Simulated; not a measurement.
# Al, Al63 defect cell, Al63Cu defect cell and more: relaxing cell and atoms, single point and relaxing the atoms, part 2 of 3

The task, for Al, Al63 defect cell, Al63Cu defect cell and more: 6 runs in a chain (relaxing cell and atoms, single point and relaxing the atoms).

DFT PBE, scalar-relativistic, plane waves, PAW.

## (5) Relaxing the atoms

It takes the final geometry of step 3: 1 atom is removed; 1 atom is set at new places.

Input file input.yaml:

```yaml
crystal:
  lattice:
    - [0.0, 8.0789341882, 8.0789341882]
    - [8.0789341882, 0.0, 8.0789341882]
    - [8.0789341882, 8.0789341882, 0.0]
  atoms:
    - { symbol: Al, position: [0.0, 0.0, 0.125] }
    - { symbol: Al, position: [0.0, 0.0, 0.5] }
    - { symbol: Al, position: [0.0, 0.0, 0.75] }
    - { symbol: Al, position: [0.0, 0.25, 0.0] }
    - { symbol: Al, position: [0.0, 0.25, 0.25] }
    - { symbol: Al, position: [0.0, 0.25, 0.5] }
    - { symbol: Al, position: [0.0, 0.25, 0.75] }
    - { symbol: Al, position: [0.0, 0.5, 0.0] }
    - { symbol: Al, position: [0.0, 0.5, 0.25] }
    - { symbol: Al, position: [0.0, 0.5, 0.5] }
    - { symbol: Al, position: [0.0, 0.5, 0.75] }
    - { symbol: Al, position: [0.0, 0.75, 0.0] }
    - { symbol: Al, position: [0.0, 0.75, 0.25] }
    - { symbol: Al, position: [0.0, 0.75, 0.5] }
    - { symbol: Al, position: [0.0, 0.75, 0.75] }
    - { symbol: Al, position: [0.25, 0.0, 0.0] }
    - { symbol: Al, position: [0.25, 0.0, 0.25] }
    - { symbol: Al, position: [0.25, 0.0, 0.5] }
    - { symbol: Al, position: [0.25, 0.0, 0.75] }
    - { symbol: Al, position: [0.25, 0.25, 0.0] }
    - { symbol: Al, position: [0.25, 0.25, 0.25] }
    - { symbol: Al, position: [0.25, 0.25, 0.5] }
    - { symbol: Al, position: [0.25, 0.25, 0.75] }
    - { symbol: Al, position: [0.25, 0.5, 0.0] }
    - { symbol: Al, position: [0.25, 0.5, 0.25] }
    - { symbol: Al, position: [0.25, 0.5, 0.5] }
    - { symbol: Al, position: [0.25, 0.5, 0.75] }
    - { symbol: Al, position: [0.25, 0.75, 0.0] }
    - { symbol: Al, position: [0.25, 0.75, 0.25] }
    - { symbol: Al, position: [0.25, 0.75, 0.5] }
    - { symbol: Al, position: [0.25, 0.75, 0.75] }
    - { symbol: Al, position: [0.5, 0.0, 0.0] }
    - { symbol: Al, position: [0.5, 0.0, 0.25] }
    - { symbol: Al, position: [0.5, 0.0, 0.5] }
    - { symbol: Al, position: [0.5, 0.0, 0.75] }
    - { symbol: Al, position: [0.5, 0.25, 0.0] }
    - { symbol: Al, position: [0.5, 0.25, 0.25] }
    - { symbol: Al, position: [0.5, 0.25, 0.5] }
    - { symbol: Al, position: [0.5, 0.25, 0.75] }
    - { symbol: Al, position: [0.5, 0.5, 0.0] }
    - { symbol: Al, position: [0.5, 0.5, 0.25] }
    - { symbol: Al, position: [0.5, 0.5, 0.5] }
    - { symbol: Al, position: [0.5, 0.5, 0.75] }
    - { symbol: Al, position: [0.5, 0.75, 0.0] }
    - { symbol: Al, position: [0.5, 0.75, 0.25] }
    - { symbol: Al, position: [0.5, 0.75, 0.5] }
    - { symbol: Al, position: [0.5, 0.75, 0.75] }
    - { symbol: Al, position: [0.75, 0.0, 0.0] }
    - { symbol: Al, position: [0.75, 0.0, 0.25] }
    - { symbol: Al, position: [0.75, 0.0, 0.5] }
    - { symbol: Al, position: [0.75, 0.0, 0.75] }
    - { symbol: Al, position: [0.75, 0.25, 0.0] }
    - { symbol: Al, position: [0.75, 0.25, 0.25] }
    - { symbol: Al, position: [0.75, 0.25, 0.5] }
    - { symbol: Al, position: [0.75, 0.25, 0.75] }
    - { symbol: Al, position: [0.75, 0.5, 0.0] }
    - { symbol: Al, position: [0.75, 0.5, 0.25] }
    - { symbol: Al, position: [0.75, 0.5, 0.5] }
    - { symbol: Al, position: [0.75, 0.5, 0.75] }
    - { symbol: Al, position: [0.75, 0.75, 0.0] }
    - { symbol: Al, position: [0.75, 0.75, 0.25] }
    - { symbol: Al, position: [0.75, 0.75, 0.5] }
    - { symbol: Al, position: [0.75, 0.75, 0.75] }
scf:
  occupations: { method: methfessel_paxton, width: 0.1 }
output:
  forces: true
  stress: false
  eigenvalues: true
hamiltonian:
  xc: pbe
kpoints:
  mp_grid: { grid: [6, 6, 6] }
relax:
  f_tol: 0.02
  adjacent_minimum: "off"
  escape_saddle: false
```

Command:

```
$ dft run input.yaml --threads 8 --pin off --max-ram 20480MiB --backend cpu --events-out ev --progress --plain --runs-dir out
```

What it wrote:

```text
Warning: RAYON_NUM_THREADS=8 ignored (pool sized by the plan → 8); use --threads N
Engine: dft, x86_64-unknown-linux-gnu
Pseudopotentials: kind: paw
Pseudopotential: Al, paw, valence charge 3, recommended cutoff 420 eV (normal), Al.paw
Functional definition: PBE
  parameter kappa = 0.804
  parameter beta = 0.06672455060314922
  exchange = pbe_x(kappa = kappa, mu = beta*pi^2/3)
  correlation = pbe_c(beta = beta)
Crystal: 63 atoms, lattice volume = 1054.611 Å³
Basis set: ecut = 420 eV, 20539 PW (Γ), exchange–correlation on 160×160×160 points (8 copies of the dense FFT grid, shifted against one another)
Bands: 158, of which v1, the nominal top of the filled ones, is band 95 counted from 1 (94 counted from 0)
Symmetry: 8 space group operations
Space group: Immm (ITA 71), of the structure as read, at distance tolerance 1.0e-4 Å
k-points: 46 of 216
Non-local potential: Al, projectors of the file, l = 0: 2, l = 1: 2, l = 2: 1
PAW form: soft (Blöchl's): semilocal exchange-correlation on the pseudo side does not see the compensation charge
PAW one-centre angular grid: Al, 110 points (default); XC on 64 Gauss nodes
Initial density: superposition of atomic densities (neutral atoms: chi_scale 0, normalization atom), corrected by the library's trained network
Initial wavefunctions: pseudopotential atomic-orbital guess
Functional: x = pbe(κ = 0.804, μ = 0.2195149727645171), c = pbe(β = 0.06672455060314922)
SCF iter   1: F=—  HF=-33860.983448 eV  |F-HF|=—  |Δ(HF+E_count)|=         —  Δρ=8.07e-4  dr2=3.59e-2  ethr=1.77e-3  ⟨swp⟩=6.5  Hψ=35131  notcnv=0  defer=259
preconditioner: auto → Kerker (q_TF=auto, 2.049 Å⁻¹)  [metal: Δε(μ)=0.003 eV  Ē_g=6.686 eV  σ=0.100 eV  W_gap=0.03  n_scr=168 (ndim 8)  ℏωp=15.7 eV  f_vac=0.000  D(μ)=29.35/eV (n_scr^D=180)]
SCF iter   2: F=—  HF=-33860.984149 eV  |F-HF|=—  |Δ(HF+E_count)|=   7.01e-4  S|Δr|=    0.00e0  Δρ=4.73e-4  dr2=9.83e-3  ethr=1.90e-5  ⟨swp⟩=2.0  Hψ=9780  notcnv=0  defer=342
SCF iter   3: F=—  HF=-33860.985431 eV  |F-HF|=—  |Δ(HF+E_count)|=   1.28e-3  S|Δr|=    0.00e0  Δρ=7.29e-5  dr2=1.07e-4  ethr=5.20e-6  ⟨swp⟩=2.2  Hψ=6865  notcnv=0  defer=342
SCF iter   4: F=—  HF=-33860.985421 eV  |F-HF|=—  |Δ(HF+E_count)|=   1.07e-5  S|Δr|=    0.00e0  Δρ=1.97e-5  dr2=1.01e-5  ethr=5.68e-8  ⟨swp⟩=2.1  Hψ=9214  notcnv=0  defer=342
SCF iter   5: F=-33860.985420 eV  HF=-33860.985421 eV  |F-HF|=1.21e-7  |Δ(HF+E_count)|=   1.54e-7  S|Δr|=    0.00e0  Δρ=5.34e-6  dr2=6.30e-7  ethr=5.29e-9  ⟨swp⟩=14.3  Hψ=37903  notcnv=0
SCF 1 converged in 5 iterations: F = -33860.985420 eV  dr2 = 6.30e-7
relax step   1: F+E_penalty+E_count = -33860.98542047 eV  Δ(F+E_penalty+E_count) = +0.000e0 eV  max|allowed force component| = 8.328e-1 eV/Å  Δτ_max = 0.0000 Å  (5 SCF iters, dr2 threshold 1.00e-5 eV, accepted)
[... 10 lines left out ...]
relax step   2: F+E_penalty+E_count = -33861.34898480 eV  Δ(F+E_penalty+E_count) = -3.636e-1 eV  max|allowed force component| = 1.719e-1 eV/Å  Δτ_max = 0.1164 Å  (5 SCF iters, dr2 threshold 4.34e-5 eV, accepted)
[... 7 lines left out ...]
relax step   3: F+E_penalty+E_count = -33861.37480318 eV  Δ(F+E_penalty+E_count) = -2.582e-2 eV  max|allowed force component| = 1.924e-2 eV/Å  Δτ_max = 0.0382 Å  (5 SCF iters, dr2 threshold 1.85e-6 eV, accepted)
[... 6 lines left out ...]
relax step   4: F+E_penalty+E_count = -33861.37480324 eV  Δ(F+E_penalty+E_count) = -5.367e-8 eV  max|allowed force component| = 1.927e-2 eV/Å  Δτ_max = 0.0000 Å  (3 SCF iters, accepted)
SCF converged after 3 iterations
Stability not checked: this state was not tested for a lower state beside it, because cold or Methfessel-Paxton smearing, or corrected tetrahedra, fill the levels in a way that the test cannot read (fill_not_monotonic; see scf.lower_state_search)
Free energy (F): -33861.374803 eV
Harris-Foulkes:  -33861.374803 eV  (|F-HF|=3.61e-9)
Internal energy: -33861.371046 eV  (E = F + TS)
E sigma→0 (E₀):  -33861.373864 eV
Entropy (-TS):   -0.003757 eV (-0.060 meV/atom)
Fermi energy:    7.798231 eV
--- Per-component energies (eV) ---
  E_band       = 639.622305
  E_kinetic    = 1427.490013
  E_local      = 570.395369  (includes V_loc(G=0)·N_el)
  E_nonlocal   = 651.302694
  E_hartree    = 20.199183
  E_xc         = -2499.406603
  E_vxc        = -1819.336625  (∫ρ·V_xc dr)
  E_paw        = -29442.232904  (= ΣΔE_a)
  E_vpaw       = -230.627868  (= ΣTr[D̂ρ^β])
  E_aug_tail   = -0.000138  (compensation charges beyond the density's cutoff)
  E_ewald      = -4589.118661
  E_smearing   = -0.003757  (= −TS)
  E_closure    = 0.000000  (closes the sum)
  Σ components = -33861.374803   (vs F -33861.374803, Δ=0.00e0)
--- Forces (eV/Å), atoms counted from 1 ---
  atom   1  Al    -0.00000000    -0.00000000     0.00000000
  atom   2  Al    -0.00653234    -0.00653234     0.00000000
  atom   3  Al     0.00653234     0.00653234     0.00000000
  atom   4  Al     0.01330733    -0.01330733     0.01926947
  atom   5  Al    -0.00308182     0.00019706    -0.00793945
  atom   6  Al     0.00204903    -0.00204903     0.00164135
  atom   7  Al    -0.00019706     0.00308182    -0.00793945
  atom   8  Al     0.00259515    -0.00043262     0.00570011
  atom   9  Al    -0.00259515     0.00043262    -0.00570011
  atom  10  Al    -0.00043262     0.00259515    -0.00570011
  atom  11  Al     0.00043262    -0.00259515     0.00570011
  atom  12  Al     0.00308182    -0.00019706     0.00793945
  atom  13  Al    -0.01330733     0.01330733    -0.01926947
  atom  14  Al     0.00019706    -0.00308182     0.00793945
  atom  15  Al    -0.00204903     0.00204903    -0.00164135
  atom  16  Al    -0.01330733     0.01330733     0.01926947
  atom  17  Al     0.00019706    -0.00308182    -0.00793945
  atom  18  Al    -0.00204903     0.00204903     0.00164135
  atom  19  Al     0.00308182    -0.00019706    -0.00793945
  atom  20  Al     0.00196120     0.00196120     0.00198094
  atom  21  Al     0.00114678     0.00114678     0.00294161
  atom  22  Al    -0.00114678    -0.00114678     0.00294161
  atom  23  Al    -0.00196120    -0.00196120     0.00198094
  atom  24  Al     0.00009235    -0.00076934     0.00261614
  atom  25  Al    -0.00029865     0.00029865     0.00289161
  atom  26  Al     0.00076934    -0.00009235     0.00261614
  atom  27  Al    -0.00021677     0.00021677     0.00205349
  atom  28  Al    -0.00037256    -0.00794096     0.00000000
  atom  29  Al     0.00794096     0.00037256     0.00000000
  atom  30  Al    -0.00039978     0.00501157     0.00000000
  atom  31  Al    -0.00501157     0.00039978    -0.00000000
  atom  32  Al    -0.00043262     0.00259515     0.00570011
  atom  33  Al     0.00043262    -0.00259515    -0.00570011
  atom  34  Al     0.00259515    -0.00043262    -0.00570011
  atom  35  Al    -0.00259515     0.00043262     0.00570011
  atom  36  Al    -0.00076934     0.00009235     0.00261614
  atom  37  Al     0.00029865    -0.00029865     0.00289161
  atom  38  Al    -0.00009235     0.00076934     0.00261614
  atom  39  Al     0.00021677    -0.00021677     0.00205349
  atom  40  Al    -0.00120364    -0.00120364     0.00000000
  atom  41  Al     0.00120364     0.00120364     0.00000000
  atom  42  Al     0.00119385     0.00119385     0.00000000
  atom  43  Al    -0.00119385    -0.00119385     0.00000000
  atom  44  Al    -0.00029865     0.00029865    -0.00289161
  atom  45  Al     0.00076934    -0.00009235    -0.00261614
  atom  46  Al    -0.00021677     0.00021677    -0.00205349
  atom  47  Al     0.00009235    -0.00076934    -0.00261614
  atom  48  Al    -0.00019706     0.00308182     0.00793945
  atom  49  Al     0.01330733    -0.01330733    -0.01926947
  atom  50  Al    -0.00308182     0.00019706     0.00793945
  atom  51  Al     0.00204903    -0.00204903    -0.00164135
  atom  52  Al    -0.00794096    -0.00037256    -0.00000000
  atom  53  Al     0.00037256     0.00794096    -0.00000000
  atom  54  Al     0.00501157    -0.00039978     0.00000000
  atom  55  Al     0.00039978    -0.00501157     0.00000000
  atom  56  Al     0.00029865    -0.00029865    -0.00289161
  atom  57  Al    -0.00009235     0.00076934    -0.00261614
  atom  58  Al     0.00021677    -0.00021677    -0.00205349
  atom  59  Al    -0.00076934     0.00009235    -0.00261614
  atom  60  Al    -0.00114678    -0.00114678    -0.00294161
  atom  61  Al    -0.00196120    -0.00196120    -0.00198094
  atom  62  Al     0.00196120     0.00196120    -0.00198094
  atom  63  Al     0.00114678     0.00114678    -0.00294161
  max |Σ_I F_I| component: 1.26e-17 eV/Å
--- Band table (eV; the first three rows and the last of 46) ---
  k-point 0: bands = ["-3.2809", "-1.6788", "-1.6721", "-1.6468", "-1.6394", "-1.6210", "-1.5970", "-1.4982", "-1.4410", "-1.1000", "-1.0848", "-1.0506", "-1.0448", "-0.8729", "-0.8346", "1.1044", "1.1116", "1.1229", "1.1342", "1.1518", "1.1530", "1.1659", "1.1723", "1.1918", "1.2271", "1.3183", "1.4266", "2.6969", "2.7134", "2.7143", "2.7306", "2.7373", "2.7386", "2.7423", "2.7486", "2.7550", "2.7572", "2.7574", "2.7620", "2.7726", "2.7749", "2.7752", "2.8024", "2.8246", "2.8463", "2.8583", "2.8991", "2.9086", "2.9749", "3.0316", "3.2404", "3.2872", "3.2932", "3.3325", "3.3361", "3.4273", "3.4536", "3.7468", "4.0107", "4.9498", "4.9602", "4.9976", "6.1739", "6.2651", "6.3271", "6.8916", "6.9022", "6.9294", "6.9301", "6.9471", "6.9492", "6.9583", "6.9613", "6.9624", "6.9775", "6.9784", "6.9790", "6.9887", "6.9986", "7.0062", "7.0104", "7.0246", "7.0326", "7.0396", "7.0404", "7.0557", "7.0620", "7.0654", "7.0720", "7.0845", "7.0987", "7.1596", "7.2294", "7.2639", "7.2702", "7.2883", "7.3121", "7.3849", "7.4483", "7.5366", "7.5583", "7.8763", "8.0223", "8.0735", "8.0917", "8.1251", "8.2286", "8.8642", "8.8949", "8.9226", "8.9309", "8.9673", "9.0101", "9.0503", "9.0657", "9.0927", "9.1200", "9.1288", "9.1542", "9.1969", "9.1969", "9.2085", "9.2625", "9.2677", "9.4730", "10.4494", "10.5008", "10.5625", "10.5817", "10.5850", "10.5900", "10.6033", "10.6407", "10.6512", "10.6522", "10.6618", "10.7407", "11.1873", "11.2150", "11.2206", "11.2635", "11.2817", "11.3057", "11.3321", "11.3610", "11.3633", "11.4005", "11.4140", "11.4159", "11.4410", "11.4442", "11.4445", "11.4488", "11.4503", "11.4602", "11.4719", "11.5067", "11.5132"]
[... 3 lines left out ...]
--- Relaxed structure (4 steps of the walk, 4 accepted, 0 SCFs on fresh bases) ---
  F+E_penalty+E_count = -33861.37480324 eV   max|allowed force component| = 1.927e-2 eV/Å
  atoms:
    - { symbol: Al, position: [1.608283494933079e-20, 1.608283494933079e-20, 0.125] }
    - { symbol: Al, position: [1.608283494933079e-20, 1.608283494933079e-20, 0.49615432799237674] }
    - { symbol: Al, position: [1.608283494933079e-20, 1.608283494933079e-20, 0.7538456720076232] }
    - { symbol: Al, position: [0.0056921499108116835, 0.2627774357662398, -0.00923479283852574] }
    - { symbol: Al, position: [0.0014654344729833207, 0.24528319413408783, 0.24842051003099958] }
    - { symbol: Al, position: [-0.00014674869680537939, 0.24856271267876234, 0.5007920180090215] }
    - { symbol: Al, position: [0.0014654344729833069, 0.24528319413408783, 0.7548308613619292] }
    - { symbol: Al, position: [0.0006103991916364682, 0.505056205700215, -0.0009567581938984548] }
    - { symbol: Al, position: [-0.0006103991916363849, 0.49494379429978486, 0.2509567581938984] }
    - { symbol: Al, position: [-0.0006103991916363849, 0.49494379429978486, 0.5047098466979529] }
    - { symbol: Al, position: [0.0006103991916363571, 0.5050562057002153, 0.7452901533020468] }
    - { symbol: Al, position: [-0.0014654344729833624, 0.7547168058659122, 0.001579489969000425] }
    - { symbol: Al, position: [-0.0056921499108116835, 0.7372225642337601, 0.2592347928385258] }
    - { symbol: Al, position: [-0.0014654344729834179, 0.7547168058659122, 0.49516913863807077] }
    - { symbol: Al, position: [0.00014674869680547653, 0.7514372873212376, 0.7492079819909783] }
    - { symbol: Al, position: [0.2627774357662398, 0.0056921499108116835, -0.00923479283852574] }
    - { symbol: Al, position: [0.24528319413408783, 0.0014654344729833207, 0.24842051003099958] }
    - { symbol: Al, position: [0.24856271267876234, -0.00014674869680537939, 0.5007920180090215] }
    - { symbol: Al, position: [0.24528319413408783, 0.0014654344729833069, 0.7548308613619292] }
    - { symbol: Al, position: [0.2531187384716722, 0.2531187384716722, -0.0017513645779092535] }
    - { symbol: Al, position: [0.2502262648141414, 0.2502262648141414, 0.24995385026173583] }
    - { symbol: Al, position: [0.2502262648141414, 0.2502262648141414, 0.4995936201099814] }
    - { symbol: Al, position: [0.2531187384716722, 0.2531187384716722, 0.7455138876345648] }
    - { symbol: Al, position: [0.2502400357196659, 0.5024066706346795, 0.00019082156414851337] }
    - { symbol: Al, position: [0.24964629546535858, 0.500305998186962, 0.25002385317383974] }
    - { symbol: Al, position: [0.25024003571966585, 0.5024066706346795, 0.4971624720815061] }
    - { symbol: Al, position: [0.25024184938858035, 0.5020351349388381, 0.7488615078362908] }
    - { symbol: Al, position: [0.24135291319048002, 0.75864708680952, 0.0028940351934697572] }
    - { symbol: Al, position: [0.2413529131904799, 0.7586470868095201, 0.24710596480653013] }
    - { symbol: Al, position: [0.24842843751138438, 0.7515715624886157, 0.4984933882236473] }
    - { symbol: Al, position: [0.2484284375113845, 0.7515715624886155, 0.7515066117763527] }
    - { symbol: Al, position: [0.505056205700215, 0.0006103991916364682, -0.0009567581938984548] }
    - { symbol: Al, position: [0.49494379429978486, -0.0006103991916363849, 0.2509567581938984] }
    - { symbol: Al, position: [0.49494379429978486, -0.0006103991916363849, 0.5047098466979529] }
    - { symbol: Al, position: [0.5050562057002153, 0.0006103991916363571, 0.7452901533020468] }
    - { symbol: Al, position: [0.5024066706346795, 0.2502400357196659, 0.00019082156414851337] }
    - { symbol: Al, position: [0.500305998186962, 0.24964629546535858, 0.25002385317383974] }
    - { symbol: Al, position: [0.5024066706346795, 0.25024003571966585, 0.4971624720815061] }
    - { symbol: Al, position: [0.5020351349388381, 0.25024184938858035, 0.7488615078362908] }
    - { symbol: Al, position: [0.5, 0.5, 0.0007861686750061381] }
    - { symbol: Al, position: [0.5, 0.5, 0.24921383132499386] }
    - { symbol: Al, position: [0.5, 0.5, 0.49961273423287356] }
    - { symbol: Al, position: [0.5, 0.5, 0.7503872657671264] }
    - { symbol: Al, position: [0.499694001813038, 0.7503537045346413, -2.3853173839682995e-5] }
    - { symbol: Al, position: [0.49759332936532047, 0.7497599642803341, 0.2498091784358515] }
    - { symbol: Al, position: [0.4979648650611619, 0.7497581506114197, 0.5011384921637092] }
    - { symbol: Al, position: [0.4975933293653205, 0.7497599642803341, 0.7528375279184939] }
    - { symbol: Al, position: [0.7547168058659122, -0.0014654344729833624, 0.001579489969000425] }
    - { symbol: Al, position: [0.7372225642337601, -0.0056921499108116835, 0.2592347928385258] }
    - { symbol: Al, position: [0.7547168058659122, -0.0014654344729834179, 0.49516913863807077] }
    - { symbol: Al, position: [0.7514372873212376, 0.00014674869680547653, 0.7492079819909783] }
    - { symbol: Al, position: [0.75864708680952, 0.24135291319048002, 0.0028940351934697572] }
    - { symbol: Al, position: [0.7586470868095201, 0.2413529131904799, 0.24710596480653013] }
    - { symbol: Al, position: [0.7515715624886157, 0.24842843751138438, 0.4984933882236473] }
    - { symbol: Al, position: [0.7515715624886155, 0.2484284375113845, 0.7515066117763527] }
    - { symbol: Al, position: [0.7503537045346413, 0.499694001813038, -2.3853173839682995e-5] }
    - { symbol: Al, position: [0.7497599642803341, 0.49759332936532047, 0.2498091784358515] }
    - { symbol: Al, position: [0.7497581506114197, 0.4979648650611619, 0.5011384921637092] }
    - { symbol: Al, position: [0.7497599642803341, 0.4975933293653205, 0.7528375279184939] }
    - { symbol: Al, position: [0.7497737351858585, 0.7497737351858585, 4.614973826422286e-5] }
    - { symbol: Al, position: [0.7468812615283277, 0.7468812615283277, 0.25175136457790936] }
    - { symbol: Al, position: [0.7468812615283277, 0.7468812615283277, 0.5044861123654353] }
    - { symbol: Al, position: [0.7497737351858585, 0.7497737351858585, 0.7504063798900183] }
```

It took 3.3 min on 8 threads of Intel Xeon 6975P-C (Granite Rapids), shared host; peak memory 11 GiB.

Step by step:

| step | E - E(step 1) (eV/cell) | largest force component (eV/Å) |
| --- | --- | --- |
| 1 | 0.0000 | 0.8328 |
| 2 | -0.3636 | 0.1719 |
| 3 | -0.3894 | 0.0192 |
| 4 | -0.3894 | 0.0193 |

Step 1 is the start.

[end of part 2 of 3]
